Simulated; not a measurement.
A plane-wave DFT run (scalar-relativistic PAW potentials unless the input names others): input and command.

```yaml
crystal:
  lattice:
    - [8.0889224266, 0.0, 0.0]
    - [0.0, 8.0889224266, 0.0]
    - [0.0, 0.0, 8.0889224266]
  atoms:
    - { symbol: Sr, position: [0.0, 0.5, 0.5] }
    - { symbol: Sr, position: [0.0, 0.5, 0.0] }
    - { symbol: Sr, position: [0.5, 0.0, 0.5] }
    - { symbol: Sr, position: [0.0, 0.0, 0.5] }
    - { symbol: Sr, position: [0.5, 0.0, 0.0] }
    - { symbol: Sr, position: [0.5, 0.5, 0.0] }
    - { symbol: I, position: [0.25, 0.25, 0.25] }
    - { symbol: I, position: [0.25, 0.75, 0.75] }
    - { symbol: I, position: [0.75, 0.75, 0.25] }
    - { symbol: I, position: [0.75, 0.25, 0.75] }
basis:
  ecutwfc: 420
kpoints:
  mp_grid: { grid: [6, 6, 6] }
hamiltonian:
  xc: pbe
scf:
  occupations: { method: gaussian, width: 0.1 }
  algorithm: density_mixing
output:
  forces: true
  eigenvalues: true
  stress: true
```

```bash
dft run input.yaml --threads 1 --pin off --max-ram 2560MiB --backend cpu --events-out ev --progress --plain --runs-dir out
```

Abridged log:
```
Pseudopotentials: kind: paw
Pseudopotential: Sr, paw, valence charge 10, recommended cutoff 420 eV (normal)
Pseudopotential: I, paw, valence charge 17, recommended cutoff 420 eV (normal)
Functional definition: PBE
Crystal: 10 atoms, lattice volume = 529.264 Å³
Basis set: ecut = 420 eV, 10395 PW (Γ), exchange–correlation on 120×120×120 points (8 copies of the dense FFT grid, shifted against one another)
Bands: 77, of which v1, the nominal top of the filled ones, is band 64 counted from 1 (63 counted from 0)
Symmetry: 48 space group operations
Space group: Pn-3m (ITA 224), of the structure as read, at distance tolerance 8.1e-5 Å
k-points: 20 of 216
Initial density: superposition of atomic densities (neutral atoms: chi_scale 0, normalization atom), corrected by the library's trained network
Initial wavefunctions: pseudopotential atomic-orbital guess
Functional: x = pbe(κ = 0.804, μ = 0.21951497), c = pbe(β = 0.06672455)
SCF iter   1: F=—  HF=-51322.490967 eV  |F-HF|=—  |Δ(HF+E_count)|=         —  Δρ=2.85e-3  dr2=1.02e-1  ethr=1.77e-3  ⟨swp⟩=16.3  Hψ=9392  notcnv=0
SCF iter   2: F=—  HF=-51322.494962 eV  |F-HF|=—  |Δ(HF+E_count)|=   3.99e-3  Δρ=9.87e-4  dr2=1.15e-2  ethr=7.93e-5  ⟨swp⟩=3.1  Hψ=2942  notcnv=0  defer=59
SCF iter   3: F=—  HF=-51322.497191 eV  |F-HF|=—  |Δ(HF+E_count)|=   2.23e-3  Δρ=4.62e-4  dr2=1.41e-3  ethr=8.98e-6  ⟨swp⟩=2.2  Hψ=2299  notcnv=0  defer=59
SCF iter   4: F=—  HF=-51322.497044 eV  |F-HF|=—  |Δ(HF+E_count)|=   1.47e-4  Δρ=1.06e-4  dr2=1.01e-4  ethr=1.11e-6  ⟨swp⟩=2.1  Hψ=2799  notcnv=0  defer=59
SCF iter   5: F=—  HF=-51322.497079 eV  |F-HF|=—  |Δ(HF+E_count)|=   3.49e-5  Δρ=3.74e-5  dr2=1.38e-5  ethr=7.88e-8  ⟨swp⟩=2.8  Hψ=2809  notcnv=0  defer=59
SCF iter   6: F=—  HF=-51322.497123 eV  |F-HF|=—  |Δ(HF+E_count)|=   4.42e-5  Δρ=1.31e-5  dr2=1.48e-6  ethr=1.07e-8  ⟨swp⟩=2.2  Hψ=2820  notcnv=0  defer=62
SCF iter   7: F=—  HF=-51322.497123 eV  |F-HF|=—  |Δ(HF+E_count)|=   7.47e-7  Δρ=3.69e-6  dr2=1.55e-7  ethr=1.16e-9  ⟨swp⟩=2.0  Hψ=2760  notcnv=0  defer=62
SCF iter   8: F=-51322.497123 eV  HF=-51322.497123 eV  |F-HF|=4.82e-9  |Δ(HF+E_count)|=   8.76e-9  Δρ=1.07e-6  dr2=1.00e-8  ethr=7.81e-11  ⟨swp⟩=17.8  Hψ=8569  notcnv=0
SCF 1 converged in 8 iterations: F = -51322.497123 eV  dr2 = 1.00e-8
SCF converged after 8 iterations
Free energy (F): -51322.497123 eV
Harris-Foulkes:  -51322.497123 eV  (|F-HF|=4.82e-9)
Internal energy: -51322.421651 eV  (E = F + TS)
E sigma→0 (E₀):  -51322.459387 eV
Entropy (-TS):   -0.075473 eV (-7.547 meV/atom)
Fermi energy:    5.696498 eV
--- Forces (eV/Å), atoms counted from 1 ---
  atom   1  Sr     0.00000000     0.00000000     0.00000000
  atom   2  Sr     0.00000000     0.00000000     0.00000000
  atom   3  Sr     0.00000000     0.00000000     0.00000000
  atom   4  Sr     0.00000000     0.00000000     0.00000000
  atom   5  Sr     0.00000000     0.00000000     0.00000000
  atom   6  Sr     0.00000000     0.00000000     0.00000000
  atom   7  I      0.00000000     0.00000000     0.00000000
  atom   8  I      0.00000000     0.00000000     0.00000000
  atom   9  I      0.00000000     0.00000000     0.00000000
  atom  10  I      0.00000000     0.00000000     0.00000000
--- Stress (GPa, compression-positive) ---
        0.005564       0.000000       0.000000
        0.000000       0.005564       0.000000
        0.000000       0.000000       0.005564
  P = ⅓ Tr σ = 0.0056 GPa (0.056 kbar)
```

Apart from outputs, empty bands and the relaxation, which only the reference makes, the input differs from a reference run on usual settings in scf.algorithm: not typed → "density_mixing". The reference, at the same geometry, ended its own course with pressure 0.01 GPa, largest force 0.000 eV/Å, no gap on the mesh. This run converged in 8 SCF iterations with an energy at zero smearing within 0.01 meV/atom of the reference's, pressure 0.01 GPa, largest force 0.000 eV/Å, no gap on the mesh.

The run took 75 s on 1 thread of Intel(R) Xeon(R) Platinum 8488C (Sapphire Rapids) (shared host), peak memory 1 GiB.